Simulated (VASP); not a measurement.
Crystal: AlP.

```xyz
8
Lattice="3.6195 0.0000 0.0000 -1.8098 3.1346 0.0000 0.0000 0.0000 15.4750" Properties=species:S:1:pos:R:3 pbc="T T T"
Al    0.0000    2.0897    1.0702
Al    0.0000    2.0897    3.5173
Al    1.8098    1.0449   11.2548
Al    1.8098    1.0449    8.8078
P     1.8098    1.0449    0.0000
P     0.0000    0.0000    4.5875
P     0.0000    0.0000   12.3250
P     0.0000    2.0897    7.7375
```

The cell was built by a generator and needn't be a form met in nature.

```yaml
Program: VASP 6.6.1
Task: relaxation of cell and atoms
Functional: PBE
Dispersion: D3(BJ)
Potentials_or_basis: VASP PAW PBE potentials, release 64 (Al, P)
Cutoff: 600 eV
k_mesh: 6 × 6 × 1
Occupations: gaussian, width 0.1 eV
Spin: no spin polarisation
```

At the start: pressure 1.9 GPa; volume 21.95 Å³/atom.

How do energy, volume and symmetry change on relaxing?

Over 44 steps the energy falls by 617.8 meV/atom and the volume is 18.53 Å³/atom (-15.6 %); space group P6_3mc (No. 186, to 0.05 Å).

The path:
| step | energy change (eV) | largest force (eV/Å) | pressure (GPa) | volume (Å³) |
| --- | --- | --- | --- | --- |
| 1 | 0.0000 | 1.7364 | 1.86 | 175.58 |
| 3 | -1.3262 | 0.7154 | -0.74 | 198.89 |
| 5 | -1.6013 | 0.3708 | -2.37 | 216.85 |
| 7 | -1.7034 | 0.1450 | 0.43 | 207.81 |
| 9 | -2.0222 | 0.2746 | -2.05 | 192.16 |
| 11 | -2.2415 | 0.9536 | -4.73 | 168.10 |
| 13 | -2.3094 | 0.6470 | -1.85 | 152.84 |
| 15 | -2.4015 | 0.8874 | -2.81 | 157.87 |
| 17 | -2.6289 | 0.9593 | 3.20 | 151.45 |
| 19 | -2.9168 | 0.8822 | 2.63 | 155.35 |
| 21 | -2.7199 | 1.5175 | -1.00 | 171.59 |
| 23 | -3.3973 | 0.8838 | -1.62 | 166.88 |
| 25 | -3.4890 | 0.9959 | -2.71 | 167.91 |
| 27 | -3.7621 | 2.5661 | -2.56 | 162.22 |
| 29 | -3.9324 | 1.5386 | -2.56 | 163.13 |
| 31 | -4.4359 | 2.0419 | -0.03 | 153.23 |
| 33 | -4.7688 | 0.9363 | 0.35 | 151.07 |
| 35 | -4.8154 | 0.7843 | 0.04 | 151.18 |
| 37 | -4.9035 | 0.2479 | -1.33 | 152.04 |
| 39 | -4.9294 | 0.2956 | 0.26 | 148.64 |
| 41 | -4.9407 | 0.0601 | -0.03 | 148.41 |
| 43 | -4.9420 | 0.0666 | -0.03 | 148.30 |
| 44 | -4.9424 | 0.0090 | -0.02 | 148.21 |

Final structure:
```
Al P
1.0
     3.72429    0.00000    0.00000
    -1.86214    3.22533    0.00000
     0.00000    0.00000   12.33869
Al P
4 4
Direct
  0.33333 0.66667 0.07012
  0.33333 0.66667 0.30612
  0.66667 0.33333 0.80612
  0.66667 0.33333 0.57012
  0.66667 0.33333 0.99457
  0.00000 0.00000 0.22208
  0.00000 0.00000 0.72208
  0.33333 0.66667 0.49457
```

Caveat: the volume moved by over 15 % at a fixed basis, so the end points are rough.

Timing: the PBE+D3(BJ) cell relaxation behind this (8 atoms in its input) took 12 min of wall time on one MPI rank of Intel Xeon 6975P-C (Granite Rapids). Launch command: `mpirun -np 1 vasp_std > vasp.out`. The host was shared, so the time is rough.
